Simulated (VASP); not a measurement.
Crystal: CrBr2.

```
Cr Br
1.0
     3.93460    0.00000    0.00000
    -1.96730    3.40746    0.00000
     0.00000    0.00000    6.34732
Cr Br
1 2
Direct
  0.00000 0.00000 0.00000
  0.33333 0.66667 0.25200
  0.66667 0.33333 0.74800
```

Measurements of this composition are mostly on another form, of space group No. 12.

Base run:

```yaml
Program: VASP 6.6.1
Functional: r2SCAN
Potentials_or_basis: VASP PAW PBE potentials, release 64 (Cr_pv, Br)
Cutoff: 520 eV
k_mesh: 6 × 6 × 3
Occupations: gaussian, width 0.05 eV
Spin: collinear spin, random start
Starting_moments: "[0.61, 0.0, 0.0] μB"
```

Its results: band gap on the k mesh none (metal or under the smearing width); pressure -4.4 GPa; largest force 0.828 eV/Å.

Task: The run is repeated on the same cell with these changes: spin from collinear spin, random start to no spin polarisation; further incar settings from ALGO = Normal; EDIFF = 1e-06 to ALGO = Normal; EDIFF = 1e-06; NBANDS = 20. What comes out?

Result: Band gap on the k mesh 0.09 eV, indirect (least direct gap 0.28 eV); pressure -8.6 GPa; largest force 1.545 eV/Å.

Caveats: the PAW data sets were made with another functional, which shifts forces and pressure a little; semilocal functionals often make such compounds metallic where correlation or magnetic order opens a gap, which also shifts bond lengths (some runs); an odd mesh through Γ misses points on the zone boundary, where band edges often lie (some runs).

Not every run made on this cell is shown here.

Two timed runs behind this (r2SCAN single point; inputs of 3 atoms) needed 1.8 min of wall time each, on one MPI rank of Intel Xeon 6975P-C (Granite Rapids). Launch command: `mpirun -np 1 vasp_std > vasp.out`. The hosts were shared with other jobs.
